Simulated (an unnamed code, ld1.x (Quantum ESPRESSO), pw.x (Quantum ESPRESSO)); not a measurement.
# Li (Z = 3) (diamond): variants of one ultrasoft potential in the solid

* Element: lithium
* Generator: ld1.x (Quantum ESPRESSO) 7.5
* Type: ultrasoft
* Functional: LDA (PW92)
* Relativity: scalar-relativistic
* Frozen core: none
* Valence charge: 3
* Reference configuration: 1s2 2s1 2p0
* Partial waves: 1s (bound): rcut 0.90, rcutus 1.05 bohr; 2s (bound): rcut 0.90, rcutus 1.05 bohr; 2p (bound, empty): rcut 4.40, rcutus 4.65 bohr; 2p channel at 1.2 Ry: rcut 4.40, rcutus 4.65 bohr; 3d channel at -0.05 Ry: rcut 3.50, rcutus 4.30 bohr; 3d channel at 0.35 Ry: rcut 3.50, rcutus 4.30 bohr
* Local potential: all-electron potential smoothed inside 3.85 bohr (lloc = -1)
* Core correction: none
* Augmentation charge: PSQ, inside the norm-conserving radii

Crystal test: diamond Li in pw.x 7.5, no spin, 8³ k-points, Fermi–Dirac smearing 0.01 Ry, cutoffs set for each file from its atomic test. The reference is all-electron LAPW (unnamed code) with the same functional, mesh and smearing; V0 and B0 come from Birch–Murnaghan fits to the pressures at five volumes. Errors are pseudo minus all-electron; Δ is the rms difference of the E(V) curves that follow from these fits, minima aligned, over ±6 % about the mean V0. Mesh and smearing are coarse, so the numbers serve the comparison and aren't converged zero-temperature values; the lattice is a test structure that the element need not adopt.

All-electron: a0 = 5.734 Å (V0 = 23.57 Å³/atom), B0 = 5.8 GPa.

Base: The largest radius (4.65 bohr) exceeds half the bond length (2.35 bohr), so the spheres overlap, which is one possible source of error among others. This is a poor potential for the solid. The pseudo pressure rises with volume over the whole range, a mechanical instability. Atomic configuration tests: 5 of 6 tests not solved or not reliable.

2 further variants are left out: they gave no file fit for a test, a broken result, the same result as the base, or pressures whose basis-set error rivals the error shown.

A dash in a converged row means that the minimum lies outside the volumes sampled.

```tsv
change	cutoffs (Ry)	pw.x	mean pressure error (GPa)
base	100/800	converged	-5.12
all radii scaled by about 0.97 (s 1.02, p 4.50, d 4.16 bohr, rcut 0.88/4.26/3.38); local potential all-electron potential smoothed inside 3.72 bohr (lloc = -1)	100/800	converged	-3.55
all radii scaled by about 1.10 (s 1.16, p 5.12, d 4.74 bohr, rcut 1.00/4.86/3.86); local potential all-electron potential smoothed inside 4.24 bohr (lloc = -1)	85/680	converged	-13.43
```

Task: Give the row for: all radii scaled by about 1.22 (s 1.28, p 5.70, d 5.26 bohr, rcut 1.10/5.38/4.28); local potential all-electron potential smoothed inside 4.72 bohr (lloc = -1).

Result: pw.x: failed (cdiaghg: S matrix not positive definite).

Time and hardware: 4 of the runs behind this took 0.74 to 2.4 s of wall time each, on one thread (processor not recorded).
